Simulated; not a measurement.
BaBr₂ (3R-MoS2 type), relaxed with r2SCAN+rVV10 in a PAW code: space group R3m (No. 160), trigonal; a = 4.633 Å, c = 19.542 Å in the conventional setting, 40.36 Å³ an atom. Ba is surrounded by 6 Br at 3.23–3.24 Å; Br is surrounded by 3 Ba at 3.23 Å; Br is surrounded by 3 Ba at 3.24 Å. The primitive cell holds 3 atoms in 121.09 Å³. The calculation is spin-unpolarised, and the structure need not be a phase that has been made.

Computed values: PBE gives a gap of 3.61 eV and PBE0 (25 % exact exchange) 5.36 eV; one over PBE's mean ε∞ is 0.321. HSE06 (4×4×4) gives a least gap of 4.66 eV, direct.

**Question.** What is the density?

**Answer.** The cell holds 1 Ba, 2 Br: M = 1×137.327 + 2×79.904 = 297.14 u in V = 121.09 Å³. ρ = 1.66054 × M/V = 1.66054 × 297.14/121.09 = 4.075 g/cm³, for the static r2SCAN+rVV10 lattice.

**Question.** Taking the gap as linear in the share of unscreened exchange, estimate the gap of the hybrid whose share is 1/ε∞.

**Answer.** The slope is (5.36 − 3.61)/0.25 = 7.00 eV per unit share, so E_g ≈ 3.61 + 7.00 × 0.321 = 5.86 eV. The run with that share gives 5.87 eV (4×4×4 mesh), +0.01 eV from the straight line.

**Question.** At what wavelength does absorption set in by HSE06, excitons left aside?

**Answer.** λ = 1239.84 eV nm/E: 266 nm for the least gap. That lies in the ultraviolet, so by this gap the crystal is transparent to visible light.

The runs are scalar-relativistic, without spin-orbit coupling.

Cost: 8 timed runs behind this (inputs of 3 atoms) took 8.7 s to 6.9 min of wall time each (median 2.1 min), on 2 threads of Intel Xeon at 2.5 GHz (Skylake/Cascade Lake). For example: PBE band structure, 19 s; r2SCAN+rVV10 relaxation, 2.5 min; PBE0 single point, 4.6 min; HSE06 single point, 6.9 min. The times give a sense of scale, and aren't a controlled comparison. The hosts were shared, so the times are rough. The program was a development build.
